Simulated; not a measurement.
Computed with an electronic-structure code, DFT PBE, scalar-relativistic, plane waves, PAW. Settings: cutoff 420 eV, Γ-centred meshes spaced at most about 0.3 Å⁻¹, and about 0.25 Å⁻¹ or finer for metals (2π included), Gaussian smearing. No spin polarisation.

Each guess is relaxed in cell and atoms at zero pressure, on a coarse mesh first where it starts far from rest and then on a converged one. The steps can't lower the symmetry of the start, but it can rise. Energies are static (0 K, no zero-point motion).

Two unrelaxed guesses for Hf3Si2O:

A.

Space group P6/mmm (No. 191). a = 5.303 Å, b = 5.303 Å, c = 4.278 Å, α = 90.00°, β = 90.00°, γ = 120.00°
```
atom  site  symmetry       x       y       z
  Hf    3g       mmm  0.5000  0.0000  0.5000
  Si    2c      -6m2  0.3333  0.6667  0.0000
   O    1a     6/mmm  0.0000  0.0000  0.0000
```

B.

Space group P-6m2 (No. 187). a = 4.060 Å, b = 4.060 Å, c = 8.845 Å, α = 90.00°, β = 90.00°, γ = 120.00°
```
atom  site  symmetry       x       y       z
  Hf    1f      -6m2  0.6667  0.3333  0.5000
  Hf    1a      -6m2  0.0000  0.0000  0.0000
  Hf    1b      -6m2  0.0000  0.0000  0.5000
  Si    2h       3m. 0.3333  0.6667  0.2517
   O    1e      -6m2  0.6667  0.3333  0.0000
```

Problem. Do they relax into the same structure? If not, which is lower?

Solution. No. B ends lower, by 0.61 eV/atom. A: P6/mmm at 17.4 Å³/atom → P6/mmm at 22.3 Å³/atom; B: P-6m2 at 21.0 Å³/atom → P-6m2 at 16.6 Å³/atom. The shortest distance is 2.63 Å (Hf–Si) in the end of A and 2.56 Å (Si–Si) in the end of B. End of A. Conventional cell: a = 6.450 Å, c = 3.715 Å. Around Hf lie 4 Si at 2.63 Å, 4 Hf at 3.22 Å, 2 Hf at 3.72 Å and 4 O at 3.72 Å; Si has 6 Hf at 2.63 Å, 5 Si at 3.72 Å and 3 O at 3.72 Å; O has 2 O at 3.72 Å, 12 Hf at 3.72 Å and 6 Si at 3.72 Å (long against the sum of covalent radii). End of B. Conventional cell: a = 4.499 Å, c = 5.696 Å. Around Hf on its first site lie 3 Hf at 2.60 Å, 2 O at 2.85 Å and 6 Si at 2.89 Å; around Si lie 1 Si at 2.56 Å, 9 Hf at 2.89–3.04 Å, 3 O at 3.04 Å and 1 Si at 3.14 Å; O has 3 Hf at 2.60 Å, 2 Hf at 2.85 Å and 6 Si at 3.04 Å; 2 more sites not described.

Ends held by symmetry can be saddle points. Neither end is the lowest form computed: that has space group P-3m1 (No. 164) and lies 0.72 eV/atom below the better end. Spin–orbit coupling, which can matter for Hf, is left out. O stands nearly free of neighbours here, and without spin polarisation the energy of such atoms comes out too high. Some structure types and database cells were kept out of the candidates from the start, so a known form may be missing.
